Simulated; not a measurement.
Crystal: NiTe2.

```xyz
3
Lattice="1.9468 1.1240 5.8859 -1.9468 1.1240 5.8859 0.0000 -2.2480 5.8859" Properties=species:S:1:pos:R:3 pbc="T T T"
Ni    0.0000    0.0000    0.0000
Te    0.0000    0.0000    4.4497
Te    0.0000    0.0000   13.2079
```

The cell was built by a generator and needn't be a form met in nature.

```yaml
Program: an electronic-structure code
Task: single point
Functional: PBE
Potentials_or_basis: built-in PAW
Cutoff: "420 eV (not typed: the program's choice for these potentials)"
k_mesh: 8 × 8 × 8
Occupations: fermi-dirac, width 0.05 eV
Spin: collinear spin, ferromagnetic start
Starting_moments: "[1.0, 0.0, 0.0] μB"
```

On this cell: pressure -5.2 GPa; largest force 0.799 eV/Å; net moment 0.00 μB per cell; band gap on the k mesh none (metal or under the smearing width).

The same run follows on a disturbed copy (atoms moved at random, drawn with an rms of 0.05 Å):

```
CELL_PARAMETERS angstrom
1.94678 1.12398 5.88586
-1.94678 1.12398 5.88586
0.00000 -2.24795 5.88586
ATOMIC_POSITIONS crystal
Ni 0.99997 0.99867 0.99827
Te 0.24958 0.24355 0.25622
Te 0.74843 0.75171 0.74545
```

What does the disturbed cell give?

The energy (extrapolated to zero smearing) moves by +14.3 meV/atom; pressure -5.7 GPa; largest force 0.927 eV/Å; net moment 0.00 μB per cell; band gap on the k mesh none (metal or under the smearing width).

Forces in eV/Å, atoms in the order of the input:
```
Ni   0.000 -0.042  0.020
Te  -0.015  0.049  0.907
Te   0.015 -0.007 -0.927
```

Stress tensor (GPa, compression positive):
```
-5.90  0.04  0.13
 0.04 -5.74 -0.25
 0.13 -0.25 -5.60
```

Caveats: the starting moments weren't kept.

Timing: of two timed runs behind this (PBE single point; inputs of 3 atoms), the shorter needed 5.6 s of wall time and the longer 43 s, on 2 threads of Intel Xeon 6975P-C (Granite Rapids). Launch command: `dft run input.yaml --threads 2 --pin off --max-ram 5120MiB --backend cpu --events-out ev --progress --plain --runs-dir out`. The hosts were shared with other jobs. The program was a development build.
